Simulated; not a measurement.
**Relaxation: Sb$_{3}$Rh**

Input:

```yaml
crystal:
  lattice:
    - [4.612433, 0.0, 0.0]
    - [0.0, 4.612433, 0.0]
    - [0.0, 0.0, 4.612433]
  atoms:
    - { symbol: Rh, position: [0.0, 0.0, 0.0] }
    - { symbol: Sb, position: [0.0, 0.5, 0.5] }
    - { symbol: Sb, position: [0.5, 0.0, 0.5] }
    - { symbol: Sb, position: [0.5, 0.5, 0.0] }
  symmetry: { tolerance: 0.0003 }
kpoints:
  mp_grid: { grid: [7, 7, 7], shift: [0, 0, 0] }
magnetization:
  spin_polarized: false
scf:
  occupations: { method: fermi_dirac }
  lower_state_search: "off"
hamiltonian:
  pseudopotentials: { kind: paw }
  xc: pbesol
basis:
  ecutwfc: 420
  fft_grid_basis: typed
relax:
  max_steps: 40
  cell: { p_target: 0.0 }
output:
  forces: true
  stress: true
  eigenvalues: true
  bader: true
  populations: true
  elf: true
  write_potential: true
  volumetric_format: npy
  dos:
    e_range: [-12, 8]
    de: 0.05
    projected: { site_lists: { Rh: [Rh], Sb: [Sb] } }
checkpoint:
  read: saved_state
```

Launch command:

```bash
dft run input.yaml --threads 2 --pin off --max-ram 3584MiB --backend cpu --events-out ev --progress --plain --runs-dir out
```

Origin of the cell: a known structure type with other elements, at an estimated volume, so it need not be a known compound.

The smearing width isn't typed, so it takes its default of 0.1 eV.

The saved state is a converged single point of the same cell.

Steps («new basis» is an SCF on plane waves selected anew at the same cell):

```
step  ΔF (meV/atom)  max force component (eV/Å)  P (GPa)  volume (Å³)  SCF iterations   step was
   1            0.0                       0.000    -8.04        98.13               6   accepted
   2          -62.3                       0.000     4.09        84.46               6   accepted
   3          -71.9                       0.000    -0.81        88.62               6   accepted
   4          -72.4                       0.000    -0.06        87.91               6   accepted
   5          -72.4                       0.000     0.00        87.85               6   accepted
   6          -71.6                       0.000     0.00        87.85               6  new basis
```

Before:

Space group Pm-3m (No. 221); the run's cell has a = 4.612 Å, b = 4.612 Å, c = 4.612 Å, α = 90.00°, β = 90.00°, γ = 90.00°. Shortest distances: Rh–Sb 3.26 Å, Sb–Sb 3.26 Å.

The relaxed structure.

Space group Pm-3m (No. 221); the run's cell has a = 4.445 Å, b = 4.445 Å, c = 4.445 Å, α = 90.00°, β = 90.00°, γ = 90.00°. Shortest distances: Rh–Sb 3.14 Å, Sb–Sb 3.14 Å.

```
CELL_PARAMETERS angstrom
4.44549 0.00000 0.00000
0.00000 4.44549 0.00000
0.00000 0.00000 4.44549
ATOMIC_POSITIONS crystal
Rh 0.00000 0.00000 0.00000
Sb 0.00000 0.50000 0.50000
Sb 0.50000 0.00000 0.50000
Sb 0.50000 0.50000 0.00000
```

- Free energy lowered by: 71.6 meV/atom
- Volume change: -10.47 %
- Final pressure: 0.00 GPa
- Relaxation steps listed: 6
- Formation energy (elements under the same functional, gases as molecules, uncorrected): 0.289 eV/atom
- Gap on the mesh: none (metal)

Caveats: no moments, though an odd count or open d shells may carry them; no spin-orbit coupling, though heavy elements are present; the relaxation held the start's symmetry, so the end may be a saddle point.

It ran for 15 s on 2 threads of Intel(R) Xeon(R) Platinum 8488C (Sapphire Rapids) (shared host), peak memory 0.49 GiB, from a saved density.
